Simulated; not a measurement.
# How much do the gradients of Al₂CoO₄ depend on the method?

Cell: a Materials Project structure (computed, not necessarily an observed phase), its atoms then relaxed with PBE in this cell.

```
CELL_PARAMETERS angstrom
0.00000 4.04020 4.04020
4.04020 0.00000 4.04020
4.04020 4.04020 0.00000
ATOMIC_POSITIONS crystal
Al 0.12500 0.62500 0.12500
Al 0.62500 0.12500 0.12500
Al 0.12500 0.12500 0.62500
Al 0.12500 0.12500 0.12500
Co 0.50000 0.50000 0.50000
Co 0.75000 0.75000 0.75000
O 0.88901 0.33297 0.88901
O 0.36099 0.36099 0.36099
O 0.88901 0.88901 0.33297
O 0.33297 0.88901 0.88901
O 0.91703 0.36099 0.36099
O 0.36099 0.36099 0.91703
O 0.88901 0.88901 0.88901
O 0.36099 0.91703 0.36099
```

Atoms are numbered from 1 in the order listed; like atoms form one site, named after its first atom.

First run. Method: Kohn–Sham DFT, PBE, plane waves and PAW, scalar-relativistic, collinear spin, 420 eV cutoff, Γ-centred 7×7×7 k-points, Fermi–Dirac smearing 0.02 eV. Start moments as typed (μB): 0 0 0 0 3 -3 0 0 0 0 0 0 0 0 by atom.

| site | atom | V_zz (10²¹ V/m²) | η | m (μB) |
| --- | --- | --- | --- | --- |
| Al | 1 | -0.94 | 0.00 | 0.00 |
| Co | 5 | 0.00 | – | 2.32 |
| O | 7 | 1.74 | 0.00 | -0.07 |

Second run. The same atoms and settings, except that a Hubbard term is added (U = 3.4 eV on Co d).

**Question.** Given the first result, estimate the second.

**Answer.** 

```
site  atom   V_zz     η  change of V_zz  m (μB)
  Al     1  -0.92  0.00           +0.02    0.00
  Co     5   0.00     –            0.00    2.43
   O     7   1.22  0.00           -0.52   -0.05
```

The largest change of V_zz is on O, from 1.74 to 1.22. In per cent, |V_zz| changes by -2 on Al, -30 on O (all sites that start above 0.5).

The magnetic order is the one that the run reached from its start moments, not necessarily the measured one.
For the first run: At this cell the PBE pressure is 7 GPa, so with PBE the cell would grow if it were relaxed. The entry's cell may itself be off.
For the second run: At this cell the PBE+U pressure is 8 GPa, so with PBE+U the cell would grow if it were relaxed. The entry's cell may itself be off.

Of two timed runs behind this (inputs of 14 atoms), the shorter took 24 s of wall time and the longer 44 s, on 4 threads of Intel Xeon Platinum 8259CL (Skylake/Cascade Lake). Launch command: `dft run input.yaml --threads 4 --pin off --max-ram 8192MiB --backend cpu --events-out ev --progress --plain --runs-dir out`. The hosts were shared with other jobs. The program was a development build.
